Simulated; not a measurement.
All numbers below come from an electronic-structure code, DFT PBE, scalar-relativistic, plane waves, PAW. All cells share a 420 eV cutoff and Γ-centred k meshes spaced at most about 0.3 Å⁻¹ (about 0.25 or finer for metals, 2π included). Spin is collinear in cells that carry moments; the others ran without spin or lost their moments.

Formation energies are uncorrected and refer to the elements' standard structures at the same level.

These are static total energies at zero pressure. Another magnetic order may lie lower.

Other known phases may be missing.

Formation energies in the Ba–Nb system:

| phase | lowest cell reached from | ΔE_f (eV/atom) |
| --- | --- | --- |
| Ba | the element | -0.001 |
| Nb | the element | 0.000 |
| Ba4Nb | PbF4 type (I4/mmm) | 0.612 |
| Ba3Nb | Ni3Sn (D0_19) type (P6_3/mmc) | 0.873 |
| Ba2Nb | fluorite type (Fm-3m) | 1.383 |
| BaNb | tungsten carbide type (P-6m2) | 1.240 |
| BaNb2 | cadmium chloride type (R-3m) | 0.840 |
| BaNb3 | A15 type (Pm-3n) | 1.023 |

The lowest database cell of Ba (-0.001) lies slightly below the reference, hence the non-zero entry.

Question: Which phases lie on the convex hull?

Answer: Only the elements.

Question: Into what does BaNb2 decompose, and with what gain?

Answer: Into 33.3 % Ba + 66.7 % Nb by atoms, gaining 0.84 eV/atom.

Question: Into what does BaNb decompose, and with what gain?

Answer: Into 50.0 % Ba + 50.0 % Nb by atoms, gaining 1.24 eV/atom.

Some candidate types were left out of the draw beforehand, so a known form may be missing.
